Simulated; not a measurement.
# Forms of BeTe4: one energy to predict

Method: DFT PBE, scalar-relativistic, plane waves, PAW. All cells share a 420 eV cutoff and Γ-centred k meshes spaced about 0.3 Å⁻¹ or finer (0.25 for metals, 2π included). No spin polarisation.

These are static total energies at zero pressure. Rows are sorted by volume; energies count from the lowest form computed. Coordination counts Te atoms around Be (those within 1.25 times the shortest such distance or 1.15 times the sum of covalent radii; a plus sign parts nearer from farther groups).

| row | form | source | atoms | coordination | V (Å³/atom) | gap on mesh (eV) | ΔE (meV/atom) |
| --- | --- | --- | --- | --- | --- | --- | --- |
| 1 | C2/m | invented | 5 | Be 6 | 28.2 | 0 | 144 |
| 2 | C2 | invented | 5 | Be 4 | 30.1 | 0 | ? |
| 3 | R3m | invented | 5 | Be 4 | 30.6 | 0.36 | 0 |
| 4 | P-1 | invented | 5 | Be 2+4 | 35.0 | 0 | 145 |
| 5 | R3 | invented | 5 | Be 3 | 42.5 | 0.58 | 133 |

The cell of row 2:

```cif
data_structure
_symmetry_space_group_name_H-M 'P 1'
_symmetry_Int_Tables_number 1
_cell_length_a 4.2156
_cell_length_b 4.2156
_cell_length_c 9.0392
_cell_angle_alpha 101.386
_cell_angle_beta 101.386
_cell_angle_gamma 75.398
_cell_volume 150.53
loop_
_atom_site_label
_atom_site_type_symbol
_atom_site_fract_x
_atom_site_fract_y
_atom_site_fract_z
_atom_site_occupancy
Be1 Be 0.97324 0.02676 0.00000 1
Te1 Te 0.01195 0.45378 0.85150 1
Te2 Te 0.54622 0.98805 0.14850 1
Te3 Te 0.58049 0.79589 0.60339 1
Te4 Te 0.20411 0.41951 0.39661 1
```

Task: Estimate the missing energy, and say where the row ranks.

Result: 67 meV/atom, which puts it above row 3 and below row 5. Counting Te atoms around Be, row 2 and the lowest form (row 3) both have Be 4. Row 2 holds Te–Te units of three or more atoms (shortest 2.73 Å); the lowest form (row 3) holds Te–Te nets (shortest 3.03 Å).

An observed structure of this formula, if there is one, may be missing.

No dispersion correction is applied, so the spacing and binding between layers, chains or molecules are poorly described (R3m, R3, C2/m), and this can change margins and order among such cells. Spin–orbit coupling, which can matter for Te, is left out. Kohn–Sham gaps at this level usually fall short of measured ones. The missing spin–orbit coupling can work the other way here. The zero gap of C2 may come from the functional, which often closes small gaps, or the cell may be a true semimetal. Cells relaxed within their symmetry can be saddle points. Some candidate types were left out of the draw beforehand, so a known form may be missing.

Run times: 10 of the runs behind this (PBE cell relaxation; inputs of 5 atoms) needed 54 s to 25 min of wall time each (median 2.2 min), on one thread of Intel Xeon at 2.7 GHz. Launch command: `dft run input.yaml --threads 1 --pin off --max-ram 2560MiB --backend cpu --events-out ev --progress --plain --runs-dir out`. The hosts were shared with other jobs. The program was a development build.
